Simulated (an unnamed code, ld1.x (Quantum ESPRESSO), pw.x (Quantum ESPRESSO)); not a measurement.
pw.x on bcc Al: one setting changed

Potential: PAW, ld1.x (Quantum ESPRESSO) 7.5, PBE; core [Ne], reference 3s2 3p0.5; waves: 3s (bound): rcut 1.25, rcutus 1.65 bohr; 3s channel at 1.35 Ry: rcut 1.25, rcutus 1.65 bohr; 3p (bound): rcut 2.20, rcutus 2.90 bohr; 3p channel at -0.1 Ry: rcut 2.20, rcutus 2.90 bohr; 3d channel at 0.05 Ry: rcut 2.10, rcutus 2.70 bohr; local part: all-electron potential smoothed inside 2.50 bohr (lloc = -2); core correction: Bessel-smoothed model core inside 0.90 bohr; augmentation: PSQ, inside the norm-conserving radii.

The reference run (k-mesh 14³, cutoffs 40/320 Ry, Fermi–Dirac 0.01 Ry, mixing_beta 0.4, conv_thr 1e-9, no spin) gives 0.58 GPa at 16.945 Å³/atom, where all-electron LAPW gives 0.07 GPa. This run, with its own iteration cap, changes occupations to fixed, a wrong or extreme entry chosen on purpose.

```
&control
  calculation='scf', prefix='x', pseudo_dir='./', outdir='./tmp', tstress=.true., disk_io='none'
/
&system
  ibrav=0, nat=1, ntyp=1, ecutwfc=40, ecutrho=320, nbnd=8,
  occupations='fixed'
/
&electrons
  conv_thr=1e-09, mixing_beta=0.4, electron_maxstep=70
/
ATOMIC_SPECIES
Al 1.0 Al.UPF
CELL_PARAMETERS angstrom
  -1.61805716 1.61805716 1.61805716
  1.61805716 -1.61805716 1.61805716
  1.61805716 1.61805716 -1.61805716
ATOMIC_POSITIONS crystal
Al 0.0000 0.0000 0.0000
K_POINTS automatic
14 14 14 0 0 0
```

```bash
pw.x < Al.scf.in > Al.scf.out
```

Question: How does the run end?

Answer: It stops with "electrons: charge is wrong: smearing is needed".

```
Message from routine setup:
     the system is metallic, specify occupations
     Message from routine setup:
     using ibrav=0 with symmetry is DISCOURAGED, use correct ibrav instead
     lattice parameter (alat)  =       5.2961  a.u.
     unit-cell volume          =     114.3505 (a.u.)^3
     number of electrons       =         3.00
     number of Kohn-Sham states=            8
     kinetic-energy cutoff     =      40.0000  Ry
     charge density cutoff     =     320.0000  Ry
     scf convergence threshold =      1.0E-09
     Exchange-correlation= SLA  PW   PBX  PBC
     number of k points=   104
     iteration #  1     ecut=    40.00 Ry     beta= 0.40
     Error in routine electrons (1):
     charge is wrong: smearing is needed
```

The run took about 2.8 s on one core of a shared host (Neoverse-V1, 32 threads, 247 GiB, load 25).
